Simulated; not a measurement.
**NiTe2: how the settings move a single-point run**

How sensitive is a single-point run of NiTe2 to its settings? A reference run comes first, then three runs with altered input. The cell is built on a prototype (CdI2 type) and needn't be the phase found in nature.

Computed with an electronic-structure code (reference: DFT, HSE06, plane waves, PAW, unless a step's input says otherwise).

4 further runs of the same task are left out: 1 for a known fault of the program, 3 that didn't finish.

## 1. The structure to begin with

The structure is trigonal, space group P-3m1 (No. 164). The conventional cell has a = 3.844 Å, b = 3.844 Å, c = 5.313 Å, α = 90.00°, β = 90.00°, γ = 120.00°. Around Ni (site symmetry -3m) lie 6 Te at 2.57 Å. Around Te (site symmetry 3m) lie 3 Ni at 2.57 Å.

Structure file:

```
CELL_PARAMETERS angstrom
3.84415 0.00000 0.00000
-1.92207 3.32913 0.00000
0.00000 0.00000 5.31288
ATOMIC_POSITIONS crystal
Ni 0.00000 0.00000 0.00000
Te 0.33333 0.66667 0.24526
Te 0.66667 0.33333 0.75474
```

## 2. The reference run

File input.yaml:

```yaml
crystal:
  lattice:
    - [3.8441491712, 0.0, 0.0]
    - [-1.9220745856, 3.3291308382, 0.0]
    - [0.0, 0.0, 5.3128833848]
  atoms:
    - { symbol: Ni, position: [0.0, 0.0, 0.0] }
    - { symbol: Te, position: [0.3333333333, 0.6666666667, 0.2452616589] }
    - { symbol: Te, position: [0.6666666667, 0.3333333333, 0.7547383411] }
kpoints:
  mp_grid: { grid: [6, 6, 2] }
hamiltonian:
  xc: hse06
scf:
  occupations: { method: fermi_dirac, width: 0.02 }
  n_extra_bands: 4
output:
  forces: true
  stress: true
  eigenvalues: true
```

On the command line:

```bash
$ dft run input.yaml --threads 4 --pin off --max-ram 3686MiB --backend cpu --events-out ev --progress --plain --runs-dir out
```

Standard output, shortened:

```text
Warning: output.stress: scf.convergence.dr2_threshold = 1e-7 eV (the SCF's general default) is looser than the 3e-10 eV advised for a printed stress (1e-10 eV for each atom of the cell: 3). What an SCF threshold leaves in a stress goes as its square root, and in the free energy as the [...]
Warning: output.stress: scf.exx.energy_threshold = 1e-6 eV is looser than the 3e-8 eV advised for a stress under a hybrid functional (1e-8 eV for each atom of the cell: 3). Every SCF of the exchange loop can meet its threshold on dr2 while the loop round them stops early: no threshold on [...]
Warning: RAYON_NUM_THREADS=4 ignored (pool sized by the plan → 4); use --threads N
scf.n_extra_bands = 4 over 25 filled bands (N_el = 50.0): the run solves 29 bands
[...]
Pseudopotentials: kind: paw
Pseudopotential: Ni, paw, valence charge 18, recommended cutoff 420 eV (normal), Ni.paw
Pseudopotential: Te, paw, valence charge 16, recommended cutoff 420 eV (normal), Te.paw
Functional definition: HSE06
[...]
Crystal: 3 atoms, lattice volume = 67.993 Å³
Basis set: ecut = 420 eV, 1313 PW (Γ), exchange–correlation on 54×54×72 points (8 copies of the dense FFT grid, shifted against one another)
Bands: 29, of which v1, the nominal top of the filled ones, is band 25 counted from 1 (24 counted from 0)
Symmetry: 12 space group operations
Space group: P-3m1 (ITA 164), of the structure as read, at distance tolerance 4.1e-5 Å
k-points: 14 of 72
[...]
SCF iter   1: F=—  HF=-19800.243634 eV  |F-HF|=—  |Δ(HF+E_count)|=         —  Δρ=4.33e-3  dr2=9.10e-3  ethr=1.77e-3  ⟨swp⟩=8.2  Hψ=1696  notcnv=0
[...]
Frozen-core exchange: fock
[...]
hybrid outer 1: dexx = +1.774e-2 eV, tail = 4.24e-2 eV
[...]
Frozen-core exchange: fock
[...]
SCF 3 stopped early in 6 iterations: F = -19807.064413 eV  dr2 = 7.93e-5
[...]
hybrid outer 2: dexx = +1.835e-3 eV, tail = 6.91e-4 eV, Δε = 1.57e-1 eV (about 2.51e-2 eV left of the loop's levels), ΔF = 4.77e-2 eV/Å (tail 2.71e-2)
[...]
Frozen-core exchange: fock
[...]
hybrid outer 3: dexx = +4.162e-5 eV, tail = 1.33e-7 eV, Δε = 1.92e-2 eV (about 7.16e-4 eV left of the loop's levels), ΔF = 4.76e-3 eV/Å (tail 1.73e-3)
[...]
Frozen-core exchange: fock
[...]
SCF iter   4: F=-19807.064617 eV  HF=-19807.064617 eV  |F-HF|=5.46e-11  |Δ(HF+E_count)|=  7.09e-10  Δρ=4.16e-7  dr2=9.24e-11  ethr=2.67e-12  ⟨swp⟩=3.8  Hψ=879  notcnv=0
[...]
hybrid outer 4: dexx = +1.606e-9 eV, tail = 3.81e-10 eV, Δε = 8.76e-5 eV (about 9.02e-6 eV left of the loop's levels), ΔF = 1.05e-4 eV/Å (tail 5.88e-5)
hybrid SCF converged: 4 outer / 31 inner (+10 warm-up), last move |dexx| = 1.61e-9 eV, tail = 3.81e-10 eV
Stability not checked: this state was not tested for a lower state beside it, because the functional holds exact exchange (a hybrid, or Hartree-Fock), whose exchange loop this test does not read (fock_operator; see scf.lower_state_search)
Free energy (F): -19807.064617 eV
Frozen-core exchange: fock
[...]
E sigma→0 (E₀):  -19807.062060 eV
Entropy (-TS):   -0.005114 eV (-1.705 meV/atom)
Fermi energy:    12.314325 eV
[...]
--- Forces (eV/Å), atoms counted from 1 ---
  atom   1  Ni     0.00000000     0.00000000     0.00000000
  atom   2  Te    -0.00000000     0.00000000    -0.02047746
  atom   3  Te    -0.00000000    -0.00000000     0.02047746
[...]
--- Stress (GPa, compression-positive) ---
       -0.941723      -0.000000       0.000000
       -0.000000      -0.941723       0.000000
        0.000000       0.000000      -0.198711
  P = ⅓ Tr σ = -0.6941 GPa (-6.941 kbar)
--- Band table (eV; the first three rows and the last of 14) ---
[...]
```

Wall time 17 s (4 threads of an Arm CPU, shared host); peak memory 1.2 GiB.

## 3. Changed: exchange pbe, correlation pbe, coeff 0.4, omega 0.5

input.yaml, as its differences from that of step 2:

```diff
@@ -12,3 +12,3 @@
 hamiltonian:
-  xc: hse06
+  xc: { exchange: pbe, correlation: pbe, exx: { coeff: 0.4, omega: 0.5 } }
 scf:
```

On the command line:

```bash
$ dft run input.yaml --threads 4 --pin off --max-ram 3686MiB --backend cpu --events-out ev --progress --plain --runs-dir out
```

Standard output, shortened:

```text
Warning: output.stress: scf.convergence.dr2_threshold = 1e-7 eV (the SCF's general default) is looser than the 3e-10 eV advised for a printed stress (1e-10 eV for each atom of the cell: 3). What an SCF threshold leaves in a stress goes as its square root, and in the free energy as the [...]
Warning: output.stress: scf.exx.energy_threshold = 1e-6 eV is looser than the 3e-8 eV advised for a stress under a hybrid functional (1e-8 eV for each atom of the cell: 3). Every SCF of the exchange loop can meet its threshold on dr2 while the loop round them stops early: no threshold on [...]
Warning: RAYON_NUM_THREADS=4 ignored (pool sized by the plan → 4); use --threads N
scf.n_extra_bands = 4 over 25 filled bands (N_el = 50.0): the run solves 29 bands
[...]
[... 3 set-up lines as earlier in the session ...]
Functional definition: unnamed
[...]
Crystal: 3 atoms, lattice volume = 67.993 Å³
Basis set: ecut = 420 eV, 1313 PW (Γ), exchange–correlation on 54×54×72 points (8 copies of the dense FFT grid, shifted against one another)
[...]
Frozen-core exchange: fock
[...]
SCF iter   5: F=-19811.158470 eV  HF=-19811.158470 eV  |F-HF|=1.09e-11  |Δ(HF+E_count)|=  5.53e-10  Δρ=2.31e-7  dr2=8.19e-12  ethr=3.61e-12  ⟨swp⟩=3.8  Hψ=838  notcnv=0
[...]
hybrid outer 3: dexx = +3.148e-8 eV, tail = 7.07e-10 eV, Δε = 7.57e-4 eV (about 4.53e-5 eV left of the loop's levels), ΔF = 3.23e-5 eV/Å (tail 9.14e-5)
hybrid SCF converged: 3 outer / 27 inner (+10 warm-up), last move |dexx| = 3.15e-8 eV, tail = 7.07e-10 eV
Stability not checked: this state was not tested for a lower state beside it, because the functional holds exact exchange (a hybrid, or Hartree-Fock), whose exchange loop this test does not read (fock_operator; see scf.lower_state_search)
Free energy (F): -19811.158470 eV
Frozen-core exchange: fock
[...]
E sigma→0 (E₀):  -19811.155939 eV
Entropy (-TS):   -0.005063 eV (-1.688 meV/atom)
Fermi energy:    12.291960 eV
[...]
--- Forces (eV/Å), atoms counted from 1 ---
  atom   1  Ni    -0.00000000     0.00000000     0.00000000
  atom   2  Te    -0.00000000     0.00000000    -0.00140601
  atom   3  Te    -0.00000000    -0.00000000     0.00140601
[...]
--- Stress (GPa, compression-positive) ---
       -0.732328      -0.000000       0.000000
       -0.000000      -0.732328       0.000000
        0.000000       0.000000       0.021010
  P = ⅓ Tr σ = -0.4812 GPa (-4.812 kbar)
--- Band table (eV; the first three rows and the last of 14) ---
[...]
```

It took 17 s on 4 threads of an Arm CPU, shared host; peak memory 1.2 GiB.

Total energies don't compare across a change of functional; pressure, gap, moments and forces, where computed, barely move.

## 4. Changed: exchange pbe, correlation pbe, coeff 0.15, omega 0.3

input.yaml, as its differences from that of step 2:

```diff
@@ -12,3 +12,3 @@
 hamiltonian:
-  xc: hse06
+  xc: { exchange: pbe, correlation: pbe, exx: { coeff: 0.15, omega: 0.3 } }
 scf:
```

On the command line:

```bash
$ dft run input.yaml --threads 4 --pin off --max-ram 3686MiB --backend cpu --events-out ev --progress --plain --runs-dir out
```

Standard output, shortened:

```text
Warning: output.stress: scf.convergence.dr2_threshold = 1e-7 eV (the SCF's general default) is looser than the 3e-10 eV advised for a printed stress (1e-10 eV for each atom of the cell: 3). What an SCF threshold leaves in a stress goes as its square root, and in the free energy as the [...]
Warning: output.stress: scf.exx.energy_threshold = 1e-6 eV is looser than the 3e-8 eV advised for a stress under a hybrid functional (1e-8 eV for each atom of the cell: 3). Every SCF of the exchange loop can meet its threshold on dr2 while the loop round them stops early: no threshold on [...]
Warning: RAYON_NUM_THREADS=4 ignored (pool sized by the plan → 4); use --threads N
scf.n_extra_bands = 4 over 25 filled bands (N_el = 50.0): the run solves 29 bands
[...]
[... 4 set-up lines as earlier in the session ...]
[...]
Crystal: 3 atoms, lattice volume = 67.993 Å³
Basis set: ecut = 420 eV, 1313 PW (Γ), exchange–correlation on 54×54×72 points (8 copies of the dense FFT grid, shifted against one another)
[...]
Frozen-core exchange: fock
[...]
SCF iter   8: F=-19804.301318 eV  HF=-19804.301318 eV  |F-HF|=4.33e-10  |Δ(HF+E_count)|=  2.33e-10  Δρ=8.90e-7  dr2=4.75e-10  ethr=4.01e-12  ⟨swp⟩=2.1  Hψ=762  notcnv=0  defer=2
[...]
hybrid outer 2: dexx = +5.739e-7 eV, tail = 5.88e-9 eV, Δε = 2.89e-3 eV (about 7.28e-5 eV left of the loop's levels), ΔF = 3.99e-4 eV/Å (tail 1.23e-4)
hybrid SCF converged: 2 outer / 20 inner (+9 warm-up), last move |dexx| = 5.74e-7 eV, tail = 5.88e-9 eV
Stability not checked: this state was not tested for a lower state beside it, because the functional holds exact exchange (a hybrid, or Hartree-Fock), whose exchange loop this test does not read (fock_operator; see scf.lower_state_search)
Free energy (F): -19804.301318 eV
Frozen-core exchange: fock
[...]
E sigma→0 (E₀):  -19804.298894 eV
Entropy (-TS):   -0.004849 eV (-1.616 meV/atom)
Fermi energy:    12.354047 eV
[...]
--- Forces (eV/Å), atoms counted from 1 ---
  atom   1  Ni    -0.00000000     0.00000000     0.00000000
  atom   2  Te    -0.00000000     0.00000000     0.09698223
  atom   3  Te     0.00000000     0.00000000    -0.09698223
[...]
--- Stress (GPa, compression-positive) ---
        0.564927      -0.000000       0.000000
       -0.000000       0.564927       0.000000
        0.000000       0.000000       0.702913
  P = ⅓ Tr σ = 0.6109 GPa (6.109 kbar)
--- Band table (eV; the first three rows and the last of 14) ---
[...]
```

It took 14 s on 4 threads of an Arm CPU, shared host; peak memory 1.2 GiB.

After a change of functional the difference of the totals has no physical meaning; the pressure goes from -0.7 to 0.6 GPa and the largest force goes from 0.02 to 0.10 eV/Å. At this fixed cell a higher pressure means that this functional prefers a larger volume than the reference.

## 5. Changed: occupations.width 0.001

input.yaml, as its differences from that of step 2:

```diff
@@ -14,3 +14,3 @@
 scf:
-  occupations: { method: fermi_dirac, width: 0.02 }
+  occupations: { method: fermi_dirac, width: 0.001 }
   n_extra_bands: 4
```

On the command line:

```bash
$ dft run input.yaml --threads 4 --pin off --max-ram 3686MiB --backend cpu --events-out ev --progress --plain --runs-dir out
```

Standard output, shortened:

```text
Warning: output.stress: scf.convergence.dr2_threshold = 1e-7 eV (the SCF's general default) is looser than the 3e-10 eV advised for a printed stress (1e-10 eV for each atom of the cell: 3). What an SCF threshold leaves in a stress goes as its square root, and in the free energy as the [...]
Warning: output.stress: scf.exx.energy_threshold = 1e-6 eV is looser than the 3e-8 eV advised for a stress under a hybrid functional (1e-8 eV for each atom of the cell: 3). Every SCF of the exchange loop can meet its threshold on dr2 while the loop round them stops early: no threshold on [...]
Warning: RAYON_NUM_THREADS=4 ignored (pool sized by the plan → 4); use --threads N
scf.n_extra_bands = 4 over 25 filled bands (N_el = 50.0): the run solves 29 bands
[...]
[... 4 set-up lines as earlier in the session ...]
[...]
Crystal: 3 atoms, lattice volume = 67.993 Å³
Basis set: ecut = 420 eV, 1313 PW (Γ), exchange–correlation on 54×54×72 points (8 copies of the dense FFT grid, shifted against one another)
[...]
Frozen-core exchange: fock
[...]
SCF iter   3: F=-19807.060272 eV  HF=-19807.060272 eV  |F-HF|=2.18e-11  |Δ(HF+E_count)|=   1.28e-9  Δρ=4.01e-7  dr2=3.12e-11  ethr=2.43e-12  ⟨swp⟩=4.1  Hψ=995  notcnv=0
[...]
hybrid outer 5: dexx = +3.045e-10 eV, tail = 1.08e-10 eV, Δε = 4.59e-5 eV (about 7.38e-6 eV left of the loop's levels), ΔF = 2.63e-5 eV/Å (tail 2.78e-5)
hybrid SCF converged: 5 outer / 45 inner (+9 warm-up), last move |dexx| = 3.04e-10 eV, tail = 1.08e-10 eV
Stability not checked: this state was not tested for a lower state beside it, because the functional holds exact exchange (a hybrid, or Hartree-Fock), whose exchange loop this test does not read (fock_operator; see scf.lower_state_search)
Free energy (F): -19807.060272 eV
Frozen-core exchange: fock
[...]
E sigma→0 (E₀):  -19807.060166 eV
Entropy (-TS):   -0.000212 eV (-0.071 meV/atom)
Fermi energy:    12.298048 eV
[...]
--- Forces (eV/Å), atoms counted from 1 ---
  atom   1  Ni     0.00000000     0.00000000     0.00000000
  atom   2  Te    -0.00000000     0.00000000    -0.01383742
  atom   3  Te     0.00000000    -0.00000000     0.01383742
[...]
--- Stress (GPa, compression-positive) ---
       -0.960987      -0.000000       0.000000
        0.000000      -0.960987       0.000000
        0.000000       0.000000      -0.221208
  P = ⅓ Tr σ = -0.7144 GPa (-7.144 kbar)
--- Band table (eV; the first three rows and the last of 14) ---
[...]
```

It took 20 s on 4 threads of an Arm CPU, shared host; peak memory 1.2 GiB.

Changing the smearing moves the energy by +0.6 meV/atom (σ→0 values). Cost: 54 SCF cycles against 41.

## 6. All runs together

| run | ending | energy change | pressure (GPa) | gap (eV) | force (eV/Å) | cycles | time |
| --- | --- | --- | --- | --- | --- | --- | --- |
| reference | converged | 0 | -0.7 | 0.00 | 0.02 | 41 | 17 s |
| 1: exchange pbe, correlation pbe, coeff 0.4, omega 0.5 | converged | not comparable | -0.5 | 0.00 | 0.00 | 37 | 17 s |
| 2: exchange pbe, correlation pbe, coeff 0.15, omega 0.3 | converged | not comparable | 0.6 | 0.00 | 0.10 | 29 | 14 s |
| 3: occupations.width 0.001 | converged | +0.6 meV/atom (σ→0) | -0.7 | 0.00 | 0.01 | 54 | 20 s |

Residual by cycle in the longest SCF loop of each run; runs are numbered as in the table. The quantity is the density residual dr2, in eV.

| cycle | reference | run 1 | run 2 | run 3 |
| --- | --- | --- | --- | --- |
| 1 | 2.4e-4 | 2.13 | 0.425 | 3.7e-5 |
| 2 | 7.0e-6 | 31.8 | 8.26 | 1.6e-6 |
| 4 | 9.8e-7 | 0.00881 | 9.4e-4 | 1.5e-6 |
| 5 | 2.9e-6 | 0.134 | 0.0307 | 3.8e-7 |
| 6 | 1.4e-7 | 0.00308 | 2.4e-4 | 1.2e-7 |
| 8 | 4.3e-6 | 0.00142 | 2.4e-4 | 9.9e-8 |
| 9 | 5.6e-8 | 1.2e-4 | 2.3e-5 | 8.5e-8 |
| 11 | 5.9e-11 | 2.5e-5 | 2.7e-6 | 1.3e-8 |
| 12 | - | 9.9e-6 | 5.5e-7 | 1.2e-8 |
| 13 | - | - | - | 1.3e-8 |
| 15 | - | - | - | 2.2e-8 |
| 16 | - | - | - | 4.2e-10 |

What this shows: «occupations.width 0.001» moves the energy by +0.6 meV/atom. The reference leaves spin out although Ni can carry a moment, so its state need not be the lowest.
